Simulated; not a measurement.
# RbO3: from a trial structure to a relaxed crystal

The calculation used an electronic-structure code, DFT PBE, scalar-relativistic, plane waves, PAW.

The start puts RbO3 on the sites of a reported GeP3 cell (R-3m, No. 166), with Rb in place of Ge, O in place of P, at a guessed volume.

Input of the last, converged step (default PAW datasets):

```yaml
crystal:
  lattice:
    - [3.6338558412, 2.0980076481, 3.842658031]
    - [-3.6338558412, 2.0980076481, 3.842658031]
    - [0.0, -4.1960152963, 3.842658031]
  atoms:
    - { symbol: Rb, position: [0.2383223653, 0.2383223653, 0.2383223653] }
    - { symbol: Rb, position: [0.7616776347, 0.7616776347, 0.7616776347] }
    - { symbol: O, position: [0.8553056283, 0.2231391424, 0.8553056283], spin: 0.27 }
    - { symbol: O, position: [0.8553056283, 0.8553056283, 0.2231391424], spin: 0.27 }
    - { symbol: O, position: [0.2231391424, 0.8553056283, 0.8553056283], spin: 0.27 }
    - { symbol: O, position: [0.1446943717, 0.7768608576, 0.1446943717], spin: 0.27 }
    - { symbol: O, position: [0.7768608576, 0.1446943717, 0.1446943717], spin: 0.27 }
    - { symbol: O, position: [0.1446943717, 0.1446943717, 0.7768608576], spin: 0.27 }
basis:
  ecutwfc: 420
kpoints:
  mp_grid: { grid: [6, 6, 6] }
hamiltonian:
  xc: pbe
scf:
  occupations: { method: gaussian, width: 0.02 }
output:
  forces: true
  stress: true
  eigenvalues: true
  populations: true
  write_density: true
  write_potential: true
  elf: true
  volumetric_format: npy
magnetization:
  spin_polarized: true
relax:
  adjacent_minimum: "off"
  f_tol: 0.01
  max_steps: 80
  cell: { stress_tol: 0.05 }
```

Launched as:

```bash
dft run input.yaml --threads 1 --pin off --max-ram 2560MiB --backend cpu --events-out ev --progress --plain --runs-dir out
```

The run took 5.6 min on 1 thread of Arm Neoverse V1 (shared host), peak memory 0.59 GiB.

End of the output:

```
--- Forces (eV/Å), atoms counted from 1 ---
  atom   1  Rb     0.00000000     0.00000000     0.00069478
  atom   2  Rb     0.00000000     0.00000000    -0.00069478
  atom   3  O     -0.00080395     0.00046416     0.00005261
  atom   4  O      0.00000000    -0.00092832     0.00005261
  atom   5  O      0.00080395     0.00046416     0.00005261
  atom   6  O      0.00080395    -0.00046416    -0.00005261
  atom   7  O     -0.00080395    -0.00046416    -0.00005261
  atom   8  O      0.00000000     0.00092832    -0.00005261
  max |Σ_I F_I| component: 2.02e-18 eV/Å
--- Stress (GPa, compression-positive) ---
       -0.007078       0.000000       0.000000
        0.000000      -0.007078       0.000000
        0.000000       0.000000       0.034480
  P = ⅓ Tr σ = 0.0068 GPa (0.068 kbar)
  k-point 0 ↑: bands = ["-23.6270", "-23.5976", "-20.0143", "-18.2662", "-18.2662", "-14.4978", "-14.4978", "-11.7102", "-7.8613", "-7.8613", "-7.7910", "-7.7746", "-7.7051", "-7.7051", "-5.4773", "-4.0184", "-3.6990", "-3.6990", "-2.6004", "-2.6004", "-2.2360", "-0.3302", "-0.3302", "0.2854", "0.2854", "1.4431", "2.8049", "2.8049", "3.7066", "4.8467", "4.8467", "5.8700", "5.9401", "9.0911", "9.0911", "9.1735"]
  k-point 1 ↑: bands = ["-23.6244", "-23.5987", "-20.0175", "-18.2675", "-18.2661", "-14.4979", "-14.4971", "-11.7164", "-7.8575", "-7.8565", "-7.7773", "-7.7566", "-7.7126", "-7.6990", "-5.4786", "-4.0080", "-3.7068", "-3.7001", "-2.6085", "-2.5873", "-2.2506", "-0.3616", "-0.3271", "0.2413", "0.2914", "1.4452", "2.8093", "2.8114", "3.6996", "4.7700", "4.8408", "5.9237", "6.1105", "8.7788", "9.0776", "9.1918"]
  k-point 2 ↑: bands = ["-23.6182", "-23.6020", "-20.0241", "-18.2701", "-18.2657", "-14.4980", "-14.4956", "-11.7288", "-7.8431", "-7.8426", "-7.7682", "-7.7320", "-7.7207", "-7.6749", "-5.4807", "-3.9870", "-3.7219", "-3.7007", "-2.6311", "-2.5609", "-2.2748", "-0.4267", "-0.3203", "0.1579", "0.3039", "1.4512", "2.8189", "2.8230", "3.6793", "4.6600", "4.8293", "5.8927", "6.6686", "8.1398", "9.0738", "9.1743"]
  k-point 31 ↓: bands = ["-23.6041", "-23.5959", "-19.4434", "-17.6891", "-17.6891", "-13.9782", "-13.9782", "-11.3079", "-7.7350", "-7.7350", "-7.6654", "-7.6654", "-7.6255", "-7.5707", "-5.0358", "-3.4724", "-3.2909", "-3.2909", "-2.3283", "-1.8131", "-1.8131", "-0.2086", "-0.2086", "0.4325", "0.4325", "1.7465", "3.5819", "3.5819", "4.2743", "5.2762", "5.2762", "6.3853", "7.6477", "8.7593", "8.7971", "8.7971"]
--- Relaxed structure (7 steps of the walk, 7 accepted, 4 SCFs on fresh bases) ---
  F+E_penalty+E_count = -9925.17448233 eV   max|allowed force component| = 9.283e-4 eV/Å   (the final SCF, on the basis selected at the relaxed cell)
  cell:  # Å, volume = 176.4037 Å³
    - [3.567578, 2.059742, 4.001013]
    - [-3.567578, 2.059742, 4.001013]
    - [0.000000, -4.119484, 4.001013]
  atoms:
    - { symbol: Rb, position: [0.231659, 0.231659, 0.231659] }
    - { symbol: Rb, position: [0.768341, 0.768341, 0.768341] }
    - { symbol: O, position: [0.853838, 0.228401, 0.853838] }
    - { symbol: O, position: [0.853838, 0.853838, 0.228401] }
    - { symbol: O, position: [0.228401, 0.853838, 0.853838] }
    - { symbol: O, position: [0.146162, 0.771599, 0.146162] }
    - { symbol: O, position: [0.771599, 0.146162, 0.146162] }
    - { symbol: O, position: [0.146162, 0.146162, 0.771599] }
--- Löwdin populations: 8 sites ---
  site symbol q [e]    m [muB]
     0     Rb      8.1659     0.0048
     1     Rb      8.1659     0.0048
     2      O      6.2465     0.3259
     3      O      6.2465     0.3259
     4      O      6.2465     0.3259
     5      O      6.2465     0.3259
     6      O      6.2465     0.3259
     7      O      6.2465     0.3259
  spilling = 0.003506 (of n_electrons = 54.000000)
```

Total energies depend on the potentials used, so only differences within one code and one set of settings carry meaning.

The result has space group R-3m (No. 166). Around Rb lie 6 O at 2.96–2.97 Å, 3 O at 3.41 Å and 6 O at 3.73 Å; O is coordinated by 2 O at 1.63 Å.

Against the elements it lies at -0.083 eV/atom. Energies over the elements count from the elements' standard structures at the same level (O₂ as a molecule), with no empirical corrections.

Symmetry constrained the relaxation, so the result can be a saddle point.